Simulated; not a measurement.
CaTiO3 in the cubic perovskite structure: a single-point calculation (r2SCAN). The cell was relaxed with r2SCAN and then strained (uniaxial +3.0 % along z, other directions held), with the atoms relaxed again with r2SCAN; k points keep the names of the unstrained zone.

```yaml
crystal:
  lattice:
    - [3.8520182937, 0.0, 0.0]
    - [0.0, 3.8520182937, 0.0]
    - [0.0, 0.0, 3.9675788425]
  atoms:
    - { symbol: Ca, position: [0.0, 0.0, 0.0] }
    - { symbol: Ti, position: [0.5, 0.5, 0.5] }
    - { symbol: O, position: [0.5, 0.5, 0.0] }
    - { symbol: O, position: [0.5, 0.0, 0.5] }
    - { symbol: O, position: [0.0, 0.5, 0.5] }
kpoints:
  mp_grid: { grid: [6, 6, 6] }
  band_path:
    path: [[0.0, 0.0, 0.0], [0.0, 0.5, 0.0], [0.5, 0.5, 0.0], [0.5, 0.5, 0.5]]
    npoints: 1
hamiltonian:
  xc: r2scan
scf:
  occupations: { method: fixed }
  n_extra_bands: 5
output:
  forces: true
  stress: true
  eigenvalues: true
```

In the abridged output below, numbers in square brackets stand for lines, or ends of lines, that were taken out.
```
Functional definition: r2SCAN
Crystal: 5 atoms, lattice volume = 58.871 Å³
[1]
Bands: 25, of which v1, the nominal top of the filled ones, is band 20 counted from 1 (19 counted from 0)
Symmetry: 16 space group operations
Space group: P4/mmm (ITA 123)
k-points: 40 of 216
SCF 1 converged in 8 iterations: F = -6040.859862 eV  dr2 = 5.14e-8
Free energy (F): -6040.859862 eV
Fermi energy:    8.778911 eV
--- Stress (GPa, compression-positive) ---
[2]
--- Band table (eV; the first three rows and the last of 40) ---
  k-point 0: bands = […, 7.4628, 7.5593, 7.5593, 8.2359, 8.2533, 8.2533, 10.9791, 10.9791, 11.0270, 13.2548, …]
  k-point 1: bands = […, 7.2617, 7.2617, 7.2791, 7.4497, 8.1395, 8.1395, 11.0619, 11.4799, 11.4799, 13.5245, …]
  k-point 2: bands = […, 6.3539, 6.6855, 6.6855, 6.9505, 8.0265, 8.0265, 11.1343, 12.3313, 12.3313, 13.5418, …]
  k-point 39: bands = […, 4.4143, 4.4143, 4.5232, 8.6979, 8.6979, 8.7789, 13.5295, 13.5295, 13.6846, 15.0149, …]
```

**Question.** Give the withheld lines. They hold the stress, cutoff and plane waves at Γ.

**Answer.**
```
[1]
Basis set: ecut = 500 eV, 1475 PW (Γ)
[2]
       -2.938701       0.000000       0.000000
        0.000000      -2.938701       0.000000
        0.000000       0.000000      -9.503673
  P = ⅓ Tr σ = -5.1270 GPa (-51.270 kbar)
```

r2SCAN gives an indirect gap of 2.20 eV, from R to Γ; the least direct gap is 2.73 eV at Γ. Edges are sought over the mesh and the listed points. The mean pressure at these positions is -5.13 GPa, compression counted positive.

Command: `dft run input.yaml --threads 2 --pin off --max-ram 29491MiB --backend cpu --events-out ev --progress --plain --runs-dir out`. It took 4 s on 2 threads of AMD EPYC 7R13 Processor (Zen 3), on a shared host, load about 0.6 per core; peak host memory 0.51 GiB.

Spin-unpolarised throughout. Whether this structure exists isn't addressed.
